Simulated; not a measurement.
Runs of the program on TaN. It takes space group F-43m (No. 216, cubic). The conventional cell has a = 4.982 Å, b = 4.982 Å, c = 4.982 Å, α = 90.00°, β = 90.00°, γ = 90.00°. Ta (site symmetry -43m) has 4 N at 2.16 Å as nearest neighbours. N (site symmetry -43m) is surrounded by 4 Ta at 2.16 Å. The cell comes from a database or a generator and needn't be the stable form of this composition.

| task | level | potentials or basis | U | cell | k mesh | cutoff (eV) | q mesh | points for each segment of the path | hubbard projectors | double counting | gap on the mesh (eV) | pressure (GPa) | relaxed volume (Å³/atom) |
| --- | --- | --- | --- | --- | --- | --- | --- | --- | --- | --- | --- | --- | --- |
| phonons | PBEsol | built-in PAW | - | as given | 8 × 8 × 8 | 420 | 2 × 2 × 2 | 8 | - | - | none | - | - |
| band structure | PBEsol | built-in PAW | - | as given | 9 × 9 × 9 | 420 | - | 14 | - | - | none | -30.8 | - |
| relaxation of cell and atoms | PBEsol+U | built-in PAW | Ta d U = 8 eV | relaxed | 9 × 9 × 9 | 420 | - | - | ortho-atomic (the default) | fll (the default) | none | 0.0 | 13.70 |
| density of states | LDA | built-in PAW | - | as given | 9 × 9 × 9 | 420 | - | - | - | - | none | -34.5 | - |
| single point | PBE | built-in PAW | - | as given | 9 × 9 × 9 | 300 | - | - | - | - | none | (a) | - |
| relaxation of cell and atoms | BLYP | built-in PAW | - | relaxed | 9 × 9 × 9 | 420 | - | - | - | - | none | 0.0 | 13.90 |
| density of states | r2SCAN | built-in PAW | - | as given | 9 × 9 × 9 | 500 | - | - | - | - | none | -29.4 | - |

Alike in all rows: no spin polarisation; smearing fermi-dirac 0.05 eV.

Task: Estimate the missing entries.

Result: (a) -25.4.

Caveats: the PAW data sets come from PBE, with cores solved anew for the run's functional, which leaves a small shift of forces and pressure (some runs); the pressure on the cell as given is tens of GPa (some runs); the plane-wave basis is chosen anew once the cell has moved, so the energies of steps on either side of that aren't comparable (some runs); some modes are imaginary (some runs); spin-orbit coupling is left out, which moves the levels of the heavy elements (some runs); U without spin polarisation on a metal has little footing (some runs); so large a pressure means that the cell lies far from this level's equilibrium, or that cutoff or potentials fall short (some runs).

A k mesh can miss the band edges, and the runs leave out spin-orbit coupling on Ta.

A gap of «none» marks a metal or a gap under the smearing width.

Cost: 7 timed runs behind this took 0.92 to 16 s of wall time each (median 3.7 s), on 2 threads of Intel Xeon at 2.7 GHz. For example: PBE single point (2 atoms), 0.92 s; PBEsol band structure (2 atoms), 2.5 s; BLYP cell relaxation (2 atoms), 10 s; PBEsol phonon run, 15 s; PBEsol+U cell relaxation (2 atoms), 16 s. Launch command: `dft run input.yaml --threads 2 --pin off --max-ram 5632MiB --backend cpu --events-out ev --progress --plain --runs-dir out`. Each time covers all that its run computed. The hosts were shared with other jobs. The program was a development build.
